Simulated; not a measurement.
Method: DFT PBE, scalar-relativistic, plane waves, PAW. Settings of the last relaxation (8-atom cell): 420 eV, 8×8×4 k points, Gaussian smearing of 0.02 eV, no spin polarisation.

Formation energies are uncorrected and count from the elements' standard states at the same level.

Task: Propose a candidate for a tetragonal semiconductor that holds S and 2 more elements, with a gap near 1.2 eV, a formation energy near −0.69 eV/atom and a density near 4.51 g/cm³, in a cell of 8 atoms. Its symmetry should be P-4m2 (No. 115).

Result: ZnCd3S4, space group P-4m2 (No. 115). Zn has 4 S at 2.40 Å; around Cd on a site of symmetry 2mm lie 4 S at 2.55–2.56 Å; Cd on a site of symmetry -4m2 is surrounded by 4 S at 2.55 Å; S on its first site has 4 Cd at 2.55 Å; 1 more site not described.

```xyz
8
Lattice="4.0870 0.0000 0.0000 0.0000 4.0870 0.0000 0.0000 0.0000 11.7078" Properties=species:S:1:pos:R:3 pbc="T T T"
Zn    0.0000    0.0000    0.0000
Cd    2.0435    2.0435    2.7894
Cd    0.0000    0.0000    5.8539
Cd    2.0435    2.0435    8.9184
S     2.0435    0.0000    4.3216
S     0.0000    2.0435    7.3862
S     2.0435    0.0000   10.4557
S     0.0000    2.0435    1.2521
```

* Volume per atom: 24.45 Å³
* Density: 4.51 g/cm³
* Formation energy: −0.686 eV/atom
* Gap on the 8×8×4 mesh of the 8-atom cell: 1.17 eV

It was reached by relaxing an invented guess, and it needn't be the stable form of this composition. The answer needn't be unique; the calculation gave this one.

Kohn–Sham gaps at this level usually fall short of measured ones. The reference form of S is held partly by dispersion forces, which this level lacks. A later test with randomly moved atoms came back to the same energy, though modes that don't fit the test's cell weren't probed.

Wall time of the runs with 8 atoms in the input, where recorded: PBE single point, 12 s; PBE cell relaxation (2 runs), 62 s to 4.1 min each. They ran on one thread of Intel Xeon Platinum 8259CL (Skylake/Cascade Lake). Launch command: `dft run input.yaml --threads 1 --pin off --max-ram 2560MiB --backend cpu --events-out ev --progress --plain --runs-dir out`. This isn't a like-for-like benchmark. The hosts were shared, and the program was a development build.
